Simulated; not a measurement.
## The 2H-MoS2 monolayer under a gate

How does the 2H-MoS2 monolayer take up charge from its gate?

Program: an electronic-structure code. Level of theory: plane-wave DFT, PBE-D3(BJ), built-in PAW. Results are calculated unless marked as measured.

### Step 1. The structure

The cell holds 3 atoms: 2 S and 1 Mo. Cell: a = 3.180 Å, b = 3.180 Å, c = 21.263 Å, α = 90.0°, β = 90.0°, γ = 120.0°. Vacuum lies along c.

### Step 2. Relaxing the slab

The starting cell is a guess, so the in-plane lattice and the atoms are relaxed first, with the slab cut off from its images along the normal. The program lengthens the vector along the normal by itself, so c and the volume that it reports differ from the typed ones.

input.yaml

```yaml
crystal:
  lattice:
    - [3.18, 0.0, 0.0]
    - [-1.59, 2.753960784, 0.0]
    - [0.0, 0.0, 21.262597738]
  atoms:
    - { symbol: S, position: [0.3333333333, 0.6666666667, 0.4232784776] }
    - { symbol: Mo, position: [0.0, 0.0, 0.5] }
    - { symbol: S, position: [0.3333333333, 0.6666666667, 0.5767215224] }
  periodic: [true, true, false]
kpoints:
  mp_grid: { grid: [12, 12, 1] }
hamiltonian:
  xc: pbe
  dispersion: d3bj
scf:
  occupations: { method: fermi_dirac, width: 0.05 }
  convergence: { dr2_threshold: 1.0e-09 }
relax:
  f_tol: 0.004
  max_steps: 90
  cell: {}
output:
  write_potential: true
  write_density: true
  volumetric_format: npy
```

On the command line:

```
> dft run input.yaml --threads 4 --pin off --max-ram 6144MiB --backend cpu --events-out ev --progress --plain --runs-dir out
```

Numbers of over 12 decimals in the logs are rounded to 6 here.

Log:

```text
Warning: crystal.periodic: the lattice vector that does not repeat stood 0.000° off the slab's normal, 21.263 Å along it as the deck builds it. The run solves the slab on a vector along the normal, 30.325 Å long, with every atom where it was (on the deck's vector they left 18.00 Å outside them, and the widest stretch free of ions among them is 1.63 Å). A fractional position that the run reports is one of the run's ce [...]
Warning: relax.cell: scf.convergence.dr2_threshold = 1e-9 eV is looser than the 1.70554844551e-10 eV advised for a relaxation that steers and ends on the stress (1e-10 eV for each atom of the cell: 3, times the square of relax.cell.stress_2d_tol = 0.05 N/m over 13.3 Å (the atoms' height at the walk's start and 5 Å past either face), 3.770e-2 GPa, over a crystal's default 0.05). What an SCF threshold leaves in a stress goes as its square root, and in the free energy as the threshold itself, and one threshold admits the most on a small cell: [figures from the program's tests cut] Set scf.convergence.dr2_threshold to 1.70554844551e-10 eV or tighter. [rest of the remark cut]
crystal.periodic: the lattice vector that does not repeat stood 0.000° off the slab's normal, 21.263 Å along it as the deck builds it. The run solves the slab on a vector along the normal, 30.325 Å long, with every atom where it was (on the deck's vector they left 18.00 Å outside them, and the widest stretch free of ions among them is 1.63 Å). A fractional position that the run reports is one of the run's cell, which [...]
Engine: dft, aarch64-unknown-linux-gnu
Pseudopotentials: kind: paw
Pseudopotential: S, paw, valence charge 6, recommended cutoff 420 eV (normal), S.paw
Pseudopotential: Mo, paw, valence charge 14, recommended cutoff 420 eV (normal), Mo.paw
Functional definition: PBE
  parameter kappa = 0.804
  parameter beta = 0.066725
  exchange = pbe_x(kappa = kappa, mu = beta*pi^2/3)
  correlation = pbe_c(beta = beta)
Crystal: 3 atoms, lattice volume = 265.576 Å³
Basis set: ecut = 420 eV, 5225 PW (Γ), exchange–correlation on 48×48×432 points (8 copies of the dense FFT grid, shifted against one another)
Bands: 17, of which v1, the nominal top of the filled ones, is band 13 counted from 1 (12 counted from 0)
Symmetry: 12 space group operations
Space group: P-6m2 (ITA 187), of the structure as read, at distance tolerance 6.4e-5 Å
k-points: 19 of 144 (time reversal used)
Non-local potential: S, projectors of the file, l = 0: 2, l = 1: 2, l = 2: 2
Non-local potential: Mo, projectors of the file, l = 0: 3, l = 1: 2, l = 2: 2, l = 3: 1
PAW form: soft (Blöchl's): semilocal exchange-correlation on the pseudo side does not see the compensation charge
PAW one-centre angular grid: S, 110 points (default); XC on 64 Gauss nodes
PAW one-centre angular grid: Mo, 590 points (default); XC on 64 Gauss nodes
Initial density: superposition of atomic densities (neutral atoms: chi_scale 0, normalization atom), corrected by the library's trained network
Initial wavefunctions: pseudopotential atomic-orbital guess
Functional: x = pbe(κ = 0.804, μ = 0.219515), c = pbe(β = 0.066725)
SCF iter   1: F=—  HF=-6763.655840 eV  |F-HF|=—  |Δ(HF+E_count)|=         —  Δρ=2.44e-3  dr2=5.09e-3  ethr=1.77e-3  ⟨swp⟩=13.8  Hψ=3154  notcnv=0
preconditioner: auto → none  [insulator: Δε(μ)=1.674 eV  Ē_g=7.767 eV  σ=0.050 eV  W_gap=1.00  n_scr=16 (ndim 8)  ℏωp=9.7 eV  f_vac=0.764  D(μ)=0.00/eV (n_scr^D=0)  ε∞_Penn≈2.5]
SCF iter   2: F=—  HF=-6763.663216 eV  |F-HF|=—  |Δ(HF+E_count)|=   7.38e-3  Δρ=1.56e-3  dr2=8.94e-3  ethr=1.96e-5  ⟨swp⟩=3.4  Hψ=1027  notcnv=0
SCF iter   3: F=—  HF=-6763.665470 eV  |F-HF|=—  |Δ(HF+E_count)|=   2.25e-3  Δρ=1.52e-3  dr2=1.50e-2  ethr=1.96e-5  ⟨swp⟩=3.0  Hψ=680  notcnv=0
SCF iter   4: F=—  HF=-6763.664283 eV  |F-HF|=—  |Δ(HF+E_count)|=   1.19e-3  Δρ=6.47e-4  dr2=3.32e-4  ethr=1.96e-5  ⟨swp⟩=2.5  Hψ=477  notcnv=0
SCF iter   5: F=—  HF=-6763.665045 eV  |F-HF|=—  |Δ(HF+E_count)|=   7.62e-4  Δρ=7.71e-5  dr2=3.52e-5  ethr=1.28e-6  ⟨swp⟩=3.3  Hψ=698  notcnv=0
SCF iter   6: F=—  HF=-6763.665047 eV  |F-HF|=—  |Δ(HF+E_count)|=   2.35e-6  Δρ=2.14e-5  dr2=1.70e-6  ethr=1.35e-7  ⟨swp⟩=2.4  Hψ=503  notcnv=0
SCF iter   7: F=—  HF=-6763.665048 eV  |F-HF|=—  |Δ(HF+E_count)|=   1.61e-6  Δρ=5.78e-6  dr2=6.86e-8  ethr=6.54e-9  ⟨swp⟩=2.9  Hψ=680  notcnv=0
SCF iter   8: F=—  HF=-6763.665049 eV  |F-HF|=—  |Δ(HF+E_count)|=   1.14e-7  Δρ=1.35e-6  dr2=2.94e-9  ethr=2.64e-10  ⟨swp⟩=3.3  Hψ=705  notcnv=0
SCF iter   9: F=-6763.665049 eV  HF=-6763.665049 eV  |F-HF|=9.19e-11  |Δ(HF+E_count)|=   4.12e-8  Δρ=2.37e-7  dr2=2.22e-10  ethr=3.85e-12  ⟨swp⟩=12.8  Hψ=2836  notcnv=0
SCF 1 converged in 9 iterations: F = -6763.665049 eV  dr2 = 2.22e-10
  greatest PAW one-centre occupation: 0.998 electrons in one spin orbital (limit 2), on the Mo atom at site 1 (counted from 0), in its partial waves of l = 0
relax step   1: F+E_penalty+E_count = -6763.66504863 eV  Δ(F+E_penalty+E_count) = +0.000e0 eV  max|allowed force component| = 1.241e0 eV/Å  Δτ_max = 0.0000 Å  P = -3.672 N/m  Ω = 265.576 Å³  fix = [c, alpha, beta]  reactions: c -0.000 N/m  (9 SCF iters, accepted)
Crystal: 3 atoms, lattice volume = 265.753 Å³
Initial density: handed on by an earlier stage of this run
Initial wavefunctions: those handed on with the density
iter 1 solved again at ethr=2.15e-4 eV; its pass at ethr=3.10e-3 eV (dr2=5.59e-2 eV) is discarded
SCF iter   1: F=—  HF=-6763.735611 eV  |F-HF|=—  |Δ(HF+E_count)|=         —  Δρ=4.27e-3  dr2=6.72e-2  ethr=2.15e-4  ⟨swp⟩=2.7  Hψ=2881  notcnv=0
eigensolver tolerance schedule calibrated: the retry pair's looser diagonalisation under-reported the residual by θ = 0.17 (0.15/decade); ethr = c·dr2/N_el runs at the constant in force after the calibration composes with the one it found (an armed cap, an earlier calibration), c = 4.7e-2
preconditioner: auto → none  [insulator: Δε(μ)=1.327 eV  Ē_g=8.176 eV  σ=0.050 eV  W_gap=1.00  n_scr=16 (ndim 8)  ℏωp=9.7 eV  f_vac=0.773  D(μ)=0.00/eV (n_scr^D=0)  ε∞_Penn≈2.4]
SCF iter   2: F=—  HF=-6763.753712 eV  |F-HF|=—  |Δ(HF+E_count)|=   1.81e-2  Δρ=5.07e-3  dr2=2.04e-1  ethr=1.21e-4  ⟨swp⟩=3.7  Hψ=827  notcnv=0  recentre
SCF iter   3: F=—  HF=-6763.726312 eV  |F-HF|=—  |Δ(HF+E_count)|=   2.74e-2  Δρ=2.34e-3  dr2=1.78e-2  ethr=1.21e-4  ⟨swp⟩=4.6  Hψ=1033  notcnv=0
SCF iter   4: F=—  HF=-6763.723296 eV  |F-HF|=—  |Δ(HF+E_count)|=   3.02e-3  Δρ=3.46e-4  dr2=1.29e-4  ethr=3.21e-5  ⟨swp⟩=3.2  Hψ=668  notcnv=0
SCF iter   5: F=—  HF=-6763.723310 eV  |F-HF|=—  |Δ(HF+E_count)|=   1.36e-5  Δρ=1.10e-4  dr2=1.72e-5  ethr=2.33e-7  ⟨swp⟩=3.4  Hψ=786  notcnv=0
[...]
relax step   2: F+E_penalty+E_count = -6763.72330140 eV  Δ(F+E_penalty+E_count) = -5.825e-2 eV  max|allowed force component| = 8.339e-1 eV/Å  Δτ_max = 0.1147 Å  P = +0.208 N/m  Ω = 265.753 Å³  energy of the carried Pulay correction = -3.701e-6 eV  fix = [c, alpha, beta]  reactions: c +0.000 N/m  (9 SCF iters, accepted)
Crystal: 3 atoms, lattice volume = 261.434 Å³
Basis set: ecut = 420 eV, 5081 PW (Γ), exchange–correlation on 48×48×432 points (8 copies of the dense FFT grid, shifted against one another)
iter 1 solved again at ethr=4.64e-5 eV; its pass at ethr=3.10e-3 eV (dr2=1.21e-2 eV) is discarded
SCF iter   1: F=—  HF=-6763.766308 eV  |F-HF|=—  |Δ(HF+E_count)|=         —  Δρ=2.01e-3  dr2=1.06e-2  ethr=4.64e-5  ⟨swp⟩=3.3  Hψ=3089  notcnv=0
preconditioner: auto → none  [insulator: Δε(μ)=1.799 eV  Ē_g=8.123 eV  σ=0.050 eV  W_gap=1.00  n_scr=16 (ndim 8)  ℏωp=9.7 eV  f_vac=0.767  D(μ)=0.00/eV (n_scr^D=0)  ε∞_Penn≈2.4]
SCF iter   2: F=—  HF=-6763.766779 eV  |F-HF|=—  |Δ(HF+E_count)|=   4.72e-4  Δρ=1.72e-3  dr2=2.00e-2  ethr=4.08e-5  ⟨swp⟩=3.2  Hψ=685  notcnv=0
SCF iter   3: F=—  HF=-6763.764688 eV  |F-HF|=—  |Δ(HF+E_count)|=   2.09e-3  Δρ=1.03e-3  dr2=5.66e-3  ethr=4.08e-5  ⟨swp⟩=3.2  Hψ=725  notcnv=0
SCF iter   4: F=—  HF=-6763.763997 eV  |F-HF|=—  |Δ(HF+E_count)|=   6.91e-4  Δρ=4.89e-4  dr2=9.70e-4  ethr=2.18e-5  ⟨swp⟩=1.4  Hψ=357  notcnv=0
SCF iter   5: F=—  HF=-6763.763982 eV  |F-HF|=—  |Δ(HF+E_count)|=   1.55e-5  Δρ=9.88e-5  dr2=4.71e-5  ethr=3.73e-6  ⟨swp⟩=3.0  Hψ=577  notcnv=0
SCF iter   6: F=—  HF=-6763.763982 eV  |F-HF|=—  |Δ(HF+E_count)|=   6.04e-8  Δρ=5.74e-5  dr2=2.11e-5  ethr=1.81e-7  ⟨swp⟩=3.3  Hψ=666  notcnv=0
SCF iter   7: F=—  HF=-6763.763981 eV  |F-HF|=—  |Δ(HF+E_count)|=   1.19e-6  Δρ=4.65e-5  dr2=2.02e-5  ethr=8.10e-8  ⟨swp⟩=1.6  Hψ=369  notcnv=0
SCF iter   8: F=—  HF=-6763.763980 eV  |F-HF|=—  |Δ(HF+E_count)|=   3.33e-7  Δρ=2.29e-5  dr2=6.16e-6  ethr=7.79e-8  ⟨swp⟩=1.9  Hψ=417  notcnv=0
SCF iter   9: F=—  HF=-6763.763976 eV  |F-HF|=—  |Δ(HF+E_count)|=   4.65e-6  Δρ=2.10e-6  dr2=4.95e-8  ethr=2.37e-8  ⟨swp⟩=3.1  Hψ=579  notcnv=0
SCF iter  10: F=—  HF=-6763.763976 eV  |F-HF|=—  |Δ(HF+E_count)|=   8.14e-7  Δρ=1.12e-6  dr2=2.33e-9  ethr=1.90e-10  ⟨swp⟩=3.4  Hψ=747  notcnv=0
SCF iter  11: F=—  HF=-6763.763976 eV  |F-HF|=—  |Δ(HF+E_count)|=  7.28e-12  Δρ=9.22e-7  dr2=2.43e-9  ethr=3.85e-12  ⟨swp⟩=12.9  Hψ=2809  notcnv=0
SCF iter  12: F=-6763.763976 eV  HF=-6763.763976 eV  |F-HF|=4.89e-10  |Δ(HF+E_count)|=  7.30e-10  Δρ=4.28e-7  dr2=6.33e-10  ethr=3.85e-12  ⟨swp⟩=8.3  Hψ=2329  notcnv=0
SCF 3 converged in 12 iterations: F = -6763.763976 eV  dr2 = 6.33e-10
relax step   3: F+E_penalty+E_count = -6763.76397645 eV  Δ(F+E_penalty+E_count) = -4.068e-2 eV  max|allowed force component| = 7.427e-2 eV/Å  Δτ_max = 0.0544 Å  P = -0.209 N/m  Ω = 261.434 Å³  energy of the carried Pulay correction = +8.726e-5 eV  fix = [c, alpha, beta]  reactions: c -0.000 N/m  (12 SCF iters, accepted)
[...]
relax step   4: F+E_penalty+E_count = -6763.76428439 eV  Δ(F+E_penalty+E_count) = -3.079e-4 eV  max|allowed force component| = 4.149e-3 eV/Å  Δτ_max = 0.0033 Å  P = -0.011 N/m  Ω = 261.253 Å³  energy of the carried Pulay correction = +9.111e-5 eV  fix = [c, alpha, beta]  reactions: c -0.000 N/m  (7 SCF iters, accepted)
[...]
relax step   5: F+E_penalty+E_count = -6763.76428554 eV  Δ(F+E_penalty+E_count) = -1.150e-6 eV  max|allowed force component| = 2.342e-5 eV/Å  Δτ_max = 0.0002 Å  P = +0.000 N/m  Ω = 261.243 Å³  energy of the carried Pulay correction = +9.132e-5 eV  fix = [c, alpha, beta]  reactions: c +0.000 N/m  (5 SCF iters, accepted)
Initial wavefunctions: pseudopotential atomic-orbital guess (no wavefunctions were taken with the density)
iter 1 solved again at ethr=1.42e-7 eV; its pass at ethr=3.10e-3 eV (dr2=3.70e-5 eV) is discarded
SCF iter   1: F=—  HF=-6763.764192 eV  |F-HF|=—  |Δ(HF+E_count)|=         —  Δρ=1.04e-5  dr2=4.26e-8  ethr=1.42e-7  ⟨swp⟩=6.5  Hψ=4930  notcnv=0
SCF iter   2: F=—  HF=-6763.764189 eV  |F-HF|=—  |Δ(HF+E_count)|=   3.11e-6  Δρ=4.88e-6  dr2=1.04e-8  ethr=1.64e-10  ⟨swp⟩=4.6  Hψ=990  notcnv=0
SCF iter   3: F=—  HF=-6763.764189 eV  |F-HF|=—  |Δ(HF+E_count)|=   1.20e-8  Δρ=2.06e-6  dr2=3.72e-8  ethr=3.99e-11  ⟨swp⟩=3.1  Hψ=692  notcnv=0  recentre
SCF iter   4: F=—  HF=-6763.764189 eV  |F-HF|=—  |Δ(HF+E_count)|=   4.61e-9  Δρ=1.09e-6  dr2=4.97e-9  ethr=3.99e-11  ⟨swp⟩=2.9  Hψ=546  notcnv=0
SCF iter   5: F=-6763.764189 eV  HF=-6763.764189 eV  |F-HF|=1.00e-11  |Δ(HF+E_count)|=  4.11e-10  Δρ=3.29e-7  dr2=9.38e-11  ethr=3.85e-12  ⟨swp⟩=13.1  Hψ=3089  notcnv=0
SCF 6 converged in 5 iterations: F = -6763.764189 eV  dr2 = 9.38e-11
relax step   6: F+E_penalty+E_count = -6763.76418919 eV  Δ(F+E_penalty+E_count) = +9.635e-5 eV  max|allowed force component| = 6.088e-5 eV/Å  Δτ_max = 0.0000 Å  P = +0.001 N/m  Ω = 261.243 Å³  fix = [c, alpha, beta]  reactions: c +0.000 N/m  stress off target by 9.44e-4 N/m on what of the cell is left free  SCF on the basis re-selected at this cell (its energy is not comparable with the rows above)  (5 SCF iters)
basis re-selected at this cell: Δ(F+E_penalty+E_count) = +9.635e-5 eV, ΔP = +0.001 N/m vs the last step (what re-selecting the basis moved, of the pressure what is left beyond the Pulay correction that the steps carried, after the strain that the cell walked since its last selection, with what the two solves' SCF thresholds leave and, on support functions, any second-order correction that the steps lacked; it is no m [...]
SCF converged after 5 iterations
Free energy (F): -6763.764189 eV
Harris-Foulkes:  -6763.764189 eV  (|F-HF|=1.00e-11)
Internal energy: -6763.764189 eV  (E = F + TS)
E sigma→0 (E₀):  -6763.764189 eV
Fermi energy:    -5.027370 eV
--- Per-component energies (eV) ---
  E_band       = -575.831894
  E_kinetic    = 656.248021
  E_local      = -45455.530088  (includes V_loc(G=0)·N_el)
  E_nonlocal   = 199.139505
  E_hartree    = 22291.351503
  E_xc         = -378.541052
  E_vxc        = -405.026641  (∫ρ·V_xc dr)
  E_paw        = -4401.550970  (= ΣΔE_a)
  E_vpaw       = -153.366584  (= ΣTr[D̂ρ^β])
  E_aug_tail   = 0.000039  (compensation charges beyond the density's cutoff)
  E_ewald      = 20326.076132
  E_disp       = -0.957281  (pairwise vdW)
  E_smearing   = -0.000000  (= −TS)
  E_closure    = 0.000000  (closes the sum)
  Σ components = -6763.764189   (vs F -6763.764189, Δ=0.00e0)
--- Forces (eV/Å), atoms counted from 1 ---
  atom   1  S     -0.00000000    -0.00000000    -0.00006088
  atom   2  Mo     0.00000000     0.00000000     0.00000000
  atom   3  S     -0.00000000    -0.00000000     0.00006088
  max |Σ_I F_I| component: 3.70e-17 eV/Å
--- 2D stress c σ (N/m, compression-positive) ---
        0.000944      -0.000000      -0.000000
       -0.000000       0.000944      -0.000000
       -0.000000      -0.000000       0.000000
  P = ½ c Tr σ = 0.0009 N/m
--- Band table (eV; the first three rows and the last of 19) ---
  k-point 0: bands = [... 9 lower, -7.7731, -7.3686, -7.3686, -6.0020, -3.0807, -3.0807, -2.8444, -2.8444]
  k-point 1: bands = [... 9 lower, -8.2250, -7.5374, -7.0815, -6.0452, -3.2195, -3.1413, -2.9637, -2.8979]
  k-point 2: bands = [... 9 lower, -8.0736, -7.9340, -7.0101, -6.2590, -3.6121, -3.2788, -3.2391, -2.4821]
  k-point 18: bands = [... 9 lower, -9.4712, -8.8378, -8.1194, -5.9204, -4.1433, -2.8844, -2.3041, -0.9168]
  the weakly bound empty levels are not read free of the cell's end (no_gap_told)
--- Relaxed structure (5 steps of the walk, 5 accepted, 1 SCFs on fresh bases) ---
  F+E_penalty+E_count = -6763.76418919 eV   max|allowed force component| = 6.088e-5 eV/Å   (the final SCF, on the basis selected at the relaxed cell)
  cell:  # Å, volume = 261.2430 Å³
    - [3.153953, -1.4458965869790838e-18, 0]
    - [-1.576977, 2.731403, 0]
    - [0, 0, 30.325195]
  atoms:
    - { symbol: S, position: [0.333333, 0.666667, 0.298888] }
    - { symbol: Mo, position: [-4.9343245538177814e-17, -2.4671622769088907e-17, 0.350576] }
    - { symbol: S, position: [0.333333, 0.666667, 0.402265] }
```

Wall time 12 s (4 threads of Arm Neoverse V2, shared host); peak memory 0.53 GiB; 46 s of CPU time.

Step by step:

```tsv
step	energy less that of the first step (eV)	largest force component (eV/Å)	volume (Å³)
1	0.0000	1.2410	265.58
2	-0.0583	0.8339	265.75
3	-0.0989	0.0743	261.43
4	-0.0992	0.0041	261.25
5	-0.0992	0.0000	261.24
6*	-0.0991	0.0001	261.24
```

Relaxation steps marked * repeat the geometry before them on a plane-wave basis chosen anew for their cell, so energy and pressure can jump there.

Forces are held to the 12 operations that the run works with; a distortion that breaks them can't arise in this run.

```tsv
cell as run	before	after	change
a (Å)	3.180	3.154	-0.8 %
b (Å)	3.180	3.154	-0.8 %
```

The atoms that moved most (Å, along periodic axes as changes of fractional coordinates times the final cell, across vacuum about the mean position):

```tsv
atom	dx	dy	dz	length
S1	0.000	0.000	0.064	0.064
S3	0.000	0.000	-0.064	0.064
```

Final coordinates:

```cif
data_structure
_symmetry_space_group_name_H-M 'P 1'
_symmetry_Int_Tables_number 1
_cell_length_a 3.1540
_cell_length_b 3.1540
_cell_length_c 30.3252
_cell_angle_alpha 90.000
_cell_angle_beta 90.000
_cell_angle_gamma 120.000
_cell_volume 261.24
loop_
_atom_site_label
_atom_site_type_symbol
_atom_site_fract_x
_atom_site_fract_y
_atom_site_fract_z
_atom_site_occupancy
S1 S 0.33333 0.66667 0.29889 1
Mo2 Mo 0.00000 0.00000 0.35058 1
S3 S 0.33333 0.66667 0.40226 1
```

The lattice constant a goes from 3.180 to 3.154 Å.

(Part 1 of 3 ends here.)

[Logs are printed without paths, hosts, clocks, repeated set-up lines and the standing remarks that a program may print on its own settings, such as how far it seeks lower states.]

[Hosts, paths, dates, database ids (printed as entryN), source tags and the programs' standing remarks are cut or masked in the printed files.]

[Maps of the electrostatic potential energy from the program leave out the sawtooth potential of an applied field or a dipole correction, so their vacuum need not be flat; planar profiles and work functions include it.]
